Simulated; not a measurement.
Calculated gradients and hyperfine constants around a point defect for SnO2 with vanadium replacing Sn

Defect: vanadium replacing Sn, neutral cell, 36 atoms; a supercell of SnO2 (rutile type, P4_2/mnm) built from a diffraction structure from the COD, with the ions relaxed around the defect (PBE).

```xyz
36
Lattice="4.7380 4.7380 0.0000 -4.7380 4.7380 0.0000 0.0000 0.0000 9.5595" Properties=species:S:1:pos:R:3 pbc="T T T"
V     0.0000    0.0000    0.0025
Sn    0.0000    0.0000    3.1519
Sn    0.0000    0.0000    6.4134
Sn    0.0000    4.7380    0.0042
Sn    0.0000    4.7380    3.1869
Sn    0.0000    4.7380    6.3816
Sn    2.3690    2.3690    1.5746
Sn    2.3690    2.3690    4.7827
Sn    2.3690    2.3690    7.9898
Sn   -2.3690    2.3690    1.5744
Sn   -2.3690    2.3690    4.7842
Sn   -2.3690    2.3690    7.9922
O     1.3928    1.3928    0.0025
O     1.4494    1.4494    3.1772
O     1.4492    1.4492    6.3872
O     1.4386    6.1766    0.0033
O     1.4502    6.1882    3.1750
O     1.4496    6.1876    6.3922
O     0.9245    3.8135    1.5918
O     0.9201    3.8179    4.7835
O     0.9246    3.8134    7.9769
O    -3.8462    3.8462    1.4915
O    -3.8193    3.8193    4.7829
O    -3.8461    3.8461    8.0729
O     3.3452    3.3452    0.0025
O     3.2886    3.2886    3.1772
O     3.2888    3.2888    6.3872
O    -1.4386    3.2994    0.0033
O    -1.4502    3.2878    3.1750
O    -1.4496    3.2884    6.3922
O    -0.9245    5.6625    1.5918
O    -0.9201    5.6581    4.7835
O    -0.9246    5.6626    7.9769
O    -0.8918    0.8918    1.4915
O    -0.9187    0.9187    4.7829
O    -0.8919    0.8919    8.0729
```

Sites (sets of like atoms) are named by element and the number of their first atom in this list.

The defect sits at fractional position (0.0000, 0.0000, 0.0003).

All values are calculated (DFT, r2SCAN, plane waves and PAW, scalar-relativistic, collinear spin, 500 eV cutoff, Γ-centred 3×3×2 k-points, Fermi–Dirac smearing 0.01 eV), not measured. Start moments as typed (μB): 1 on each V, none on the rest.

V_zz is the principal component of the electric field gradient with the largest magnitude, η = (V_xx − V_yy)/V_zz and C_Q = eQV_zz/h.

Moments used: Q(51V) = -52.00 mb; Q(17O) = -25.58 mb. A dash for C_Q marks nuclei without such a moment.

A_iso = (2μ₀/3) g_e μB g_N μN ρ_s(0)/(2S h), the Fermi-contact part, from the all-electron spin density at the nucleus; none is given for heavy atoms that carry spin.

The last gradient column comes from a run on the pure host: its own cell of 6 atoms at the same lattice, r2SCAN, 7×7×10 k-points, ions relaxed with PBE. Small differences can come from the two k-meshes.

(1) What gradients do the nuclei at and around the defect feel?

Answers

(1) The cell carries 1 unpaired electron (S = 1/2).

```csv
site,atoms alike,distance (Å),V_zz (10²¹ V/m²),η,C_Q (MHz),V_zz (η) in the pure host,m (μB),A_iso (MHz)
V,1,0.00,11.41,0.13,-14.4,Sn 5.65 (0.52),0.83,-113.5 (51V)
O22,4,1.95,-6.94,0.27,4.29,-10.31 (0.12),-0.01,2.7 (17O)
O13,2,1.97,-8.84,0.14,5.47,-10.31 (0.12),-0.02,5.0 (17O)
Sn3,1,3.15,7.44,0.29,–,5.65 (0.52),0.01,-715.2 (119Sn)
Sn2,1,3.15,7.47,0.28,–,5.65 (0.52),0.01,-716.4 (119Sn)
O16,2,3.60,-10.91,0.13,6.75,-10.31 (0.12),0.00,-2.5 (17O)
Sn12,1,3.70,-5.43,0.52,–,5.65 (0.52),0.00,-258.8 (119Sn)
Sn10,1,3.70,-5.46,0.52,–,5.65 (0.52),0.00,-258.7 (119Sn)
Sn7,2,3.70,5.27,0.05,–,5.65 (0.52),0.00,-37.3 (119Sn)
Sn8,1,5.84,6.01,0.48,–,5.65 (0.52),0.00,-45.9 (119Sn)
O20,2,6.19,-10.33,0.12,6.39,-10.31 (0.12),0.00,-0.2 (17O)
```

The nearest sites are listed, then the nearest (where missing) and the farthest of each element: 11 of 20 sites, with |V_zz| up to 10.55 on the others.

Against the pure host, among the host's own atoms, the gradient tensor moves most on O22 at 1.95 Å, by 3.37 along its most changed direction (V_zz from -10.31 to -6.94); on O20, the farthest listed (6.19 Å), it moves by 0.04. On Sn12 and Sn10 the largest value lies along another axis than in the host, so the two V_zz can't be compared directly.

The impurity has 6 O at 1.95–1.97 Å.

The defect repeats with the cell of 36 atoms, so it feels its images. O16, Sn12, Sn10, Sn7, Sn8 and O20 lie about as near to a second image as to the first, so V_zz and η there (zeros too) aren't those beside a lone defect. The program didn't check the stability of this electronic state in full, so a lower one may lie near. Without spin–orbit coupling (the program notes it for Sn) the gradients can shift by some per cent, and by up to a factor of two as the program warns. With these PAW files V_zz is typically within 2 to 3 % of all-electron values, but misses above 10 % occur on Sn. At these positions the forces reach 0.2 eV/Å with r2SCAN. Semilocal functionals spread defect spins too far and underestimate core polarisation. Measured constants also hold orbital terms, which on transition-metal ions can be as large as the contact part and opposite in sign. On V A_iso is a small difference of large parts, and can be wrong severalfold and even in sign.

Timing: of two timed runs behind this (inputs of 6 to 36 atoms), the shorter needed 49 s of wall time and the longer 3.7 min, on 1 to 4 threads of Arm Neoverse N1 or Arm Neoverse V1. Launch command of the longer: `dft run input.yaml --threads 4 --pin off --max-ram 10240MiB --backend cpu --events-out ev --progress --plain --runs-dir out`. The machines were shared with other jobs. The program was a development build.
